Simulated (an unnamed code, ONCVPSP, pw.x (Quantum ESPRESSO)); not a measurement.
**From atom to crystal: ONCV potential for fluorine**

fluorine, optimised norm-conserving Vanderbilt (ONCV), made with ONCVPSP 4.0.1 (PBE, scalar-relativistic). Core [He], reference 2s2 2p4.5 (charge +0.5). Waves: 2s: rc 0.70 bohr, ncon 3, nbas 7, qcut 11.5 1/bohr, 2 projectors, debl 1.6 Ha; 2p: rc 1.20 bohr, ncon 4, nbas 8, qcut 11.5 1/bohr, 1 projector. Local part: polynomial inside 0.45 bohr (lpopt 5, dvloc0 -1 Ha). Core correction: Teter function, fcfact 3.75, rcfact 1.8.

Atomic tests: cutoffs needed: 54 Ha and 70 Ha (the cutoffs (Ha) at which the residual kinetic energy of the hardest occupied pseudo-wave falls to 1 and 0.1 mHa per electron); ghost test: no bound ghost flagged; no localised positive-energy state flagged; largest excitation error: +51 meV (all-electron minus pseudo) for 2s2 2p3, out of 4 test configurations.

Crystal test: fcc F in pw.x 7.5, no spin, 16³ k-points, Fermi–Dirac smearing 0.01 Ry, cutoffs 165/660 Ry. The reference is all-electron LAPW (unnamed code) with the same functional, mesh and smearing; V0 and B0 come from Birch–Murnaghan fits to the pressures at five volumes. Errors are pseudo minus all-electron; Δ is the rms difference of the E(V) curves that follow from these fits, minima aligned, over ±6 % about the mean V0. Mesh and smearing are coarse, so the numbers serve the comparison and aren't converged zero-temperature values; the lattice is a test structure that the element need not adopt.

All-electron: a0 = 3.468 Å (V0 = 10.43 Å³/atom), B0 = 43.0 GPa.

Q: How far does the potential miss the all-electron equation of state?

A: mean pressure error (GPa): +0.01; a0 (Å): 3.468; a0 error (%): +0.01; B0 error (%): -0.0; Δ (meV/atom): 0.0.

| V (Å³/atom) | P all-electron (GPa) | P pseudo (GPa) |
| --- | --- | --- |
| 9.902 | 2.59 | 2.60 |
| 10.162 | 1.20 | 1.21 |
| 10.423 | 0.02 | 0.03 |
| 10.684 | -0.97 | -0.96 |
| 10.944 | -1.80 | -1.80 |

Q: At the middle volume, how do free energy and pressure move when the wave cutoff is lowered (ecutrho kept at four times it)?

A:

```tsv
cutoff (Ry)	shift of F (meV/atom)	shift of P (GPa)
74	+1526.2	-98.80
99	+151.5	-15.38
132	+3.0	-0.60
```

Input at the middle volume:

```
&control
  calculation='scf', prefix='x', pseudo_dir='./', outdir='./tmp', tstress=.true., disk_io='low'
/
&system
  ibrav=0, nat=1, ntyp=1, ecutwfc=165, ecutrho=660, nbnd=11,
  occupations='smearing', smearing='fd', degauss=0.01
/
&electrons
  conv_thr=1e-09, mixing_beta=0.4, electron_maxstep=70
/
ATOMIC_SPECIES
F 1.0 F.UPF
CELL_PARAMETERS angstrom
  0.00000000 1.73375442 1.73375442
  1.73375442 0.00000000 1.73375442
  1.73375442 1.73375442 0.00000000
ATOMIC_POSITIONS crystal
F 0.0000 0.0000 0.0000
K_POINTS automatic
16 16 16 0 0 0
```

```bash
pw.x < F.scf.in > F.scf.out
```

Lines of the output:

```
Message from routine setup:
     using ibrav=0 with symmetry is DISCOURAGED, use correct ibrav instead
     lattice parameter (alat)  =       4.6334  a.u.
     unit-cell volume          =      70.3379 (a.u.)^3
     number of electrons       =         7.00
     number of Kohn-Sham states=           11
     kinetic-energy cutoff     =     165.0000  Ry
     charge density cutoff     =     660.0000  Ry
     scf convergence threshold =      1.0E-09
     Exchange-correlation= PBE
     number of k points=   145  Fermi-Dirac smearing, width (Ry)=  0.0100
     iteration #  1     ecut=   165.00 Ry     beta= 0.40
     total energy              =     -50.22717676 Ry
     estimated scf accuracy    <       0.15593647 Ry
     iteration #  2     ecut=   165.00 Ry     beta= 0.40
     total energy              =     -50.24491573 Ry
     estimated scf accuracy    <       0.00531303 Ry
     iteration #  3     ecut=   165.00 Ry     beta= 0.40
     total energy              =     -50.24617981 Ry
     estimated scf accuracy    <       0.00004794 Ry
     iteration #  4     ecut=   165.00 Ry     beta= 0.40
     total energy              =     -50.24615693 Ry
     estimated scf accuracy    <       0.00015547 Ry
     iteration #  5     ecut=   165.00 Ry     beta= 0.40
     total energy              =     -50.24616181 Ry
     estimated scf accuracy    <       0.00000006 Ry
     iteration #  6     ecut=   165.00 Ry     beta= 0.40
     total energy              =     -50.24616188 Ry
     estimated scf accuracy    <       0.00000001 Ry
     iteration #  7     ecut=   165.00 Ry     beta= 0.40
     total energy              =     -50.24616188 Ry
     estimated scf accuracy    <          2.2E-09 Ry
     iteration #  8     ecut=   165.00 Ry     beta= 0.40
     the Fermi energy is    -1.3362 ev
!    total energy              =     -50.24616188 Ry
     estimated scf accuracy    <          1.0E-10 Ry
     smearing contrib. (-TS)   =      -0.01101438 Ry
     The total energy is F=E-TS. E is the sum of the following terms:
     one-electron contribution =     -16.46999703 Ry
     hartree contribution      =      12.23027982 Ry
     xc contribution           =     -11.71029154 Ry
     ewald contribution        =     -34.28513875 Ry
     convergence has been achieved in   8 iterations
          total   stress  (Ry/bohr**3)                   (kbar)     P=        0.30
```

The 8 pw.x runs together took about 2.5 min on one core of a shared server CPU.
